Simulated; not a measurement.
## CaF₂ (fluorite structure)

Method: PBEsol, scalar-relativistic; no spin polarisation; PAW, 420 eV, 10×10×10 k-mesh, Gaussian smearing of 0.05 eV. The datasets are the program's generated set soft_2.

```
Ca F
1.0
     0.00000    2.71023    2.71023
     2.71023    0.00000    2.71023
     2.71023    2.71023    0.00000
Ca F
1 2
Direct
  0.00000 0.00000 0.00000
  0.25000 0.25000 0.25000
  0.75000 0.75000 0.75000
```

The start was a prototype's sites filled with these elements; the Crystallography Open Database holds the compound in this structure.

The cell has space group Fm-3m (read at 0.01 Å). In it the stress is 0.00, 0.00, 0.00, 0.00, 0.00, 0.00 GPa and the largest force component 0.000 eV/Å. Each change below starts from this cell, without further relaxation. Stress is in GPa, positive in compression, in the order xx, yy, zz, yz, xz, xy; energies are counted from the cell above.

**Question.** What happens when atom 3 (F) is moved by 0.20 Å along y?

**Answer.** The energy changes by 94.9 meV per cell, and the force on it along the shift is -0.965 eV/Å (−F/u = 4.82 eV/Å²). Stress: 0.87, 1.77, 0.87, 0.00, 2.20, 0.00. The gap on the mesh goes from 7.25 eV to 7.13 eV.
| atom | Fx (eV/Å) | Fy | Fz |
| --- | --- | --- | --- |
| Ca1 | 0.000 | 0.445 | 0.000 |
| F2 | 0.000 | 0.520 | 0.000 |
| F3 | 0.000 | -0.965 | 0.000 |
In a harmonic crystal the energy would rise by −½F·u = ½ × 4.82 × 0.20² eV = 96.5 meV, which matches.

**Question.** What stress follows from an engineering strain of 2 % in xy, atoms carried along?

**Answer.** 0.05, 0.05, 0.05, 0.00, 0.00, -0.80 GPa; the energy changes by 2.0 meV per cell.
```tsv
atom	Fx (eV/Å)	Fy	Fz
Ca1	0.000	0.000	0.000
F2	0.000	0.000	-0.051
F3	0.000	0.000	0.051
```
The change of the stress over the strain gives a clamped-atom stiffness of about 40 GPa for this component.
In a harmonic crystal the energy would rise by V(½Cε² − σ₀ε), with σ₀ the stress of the unstrained cell, = 2.0 meV, which matches.

Semilocal functionals underestimate band gaps, commonly by a third or more.

Time and hardware: 3 timed runs behind this (PBEsol single point; inputs of 3 atoms) took 2.8 to 5.4 s of wall time each, on 4 threads (processor not recorded). Launch command: `dft run input.yaml --threads 4 --pin off --max-ram 4096MiB --backend cpu --events-out ev --progress --plain --runs-dir out`. The program was a development build.
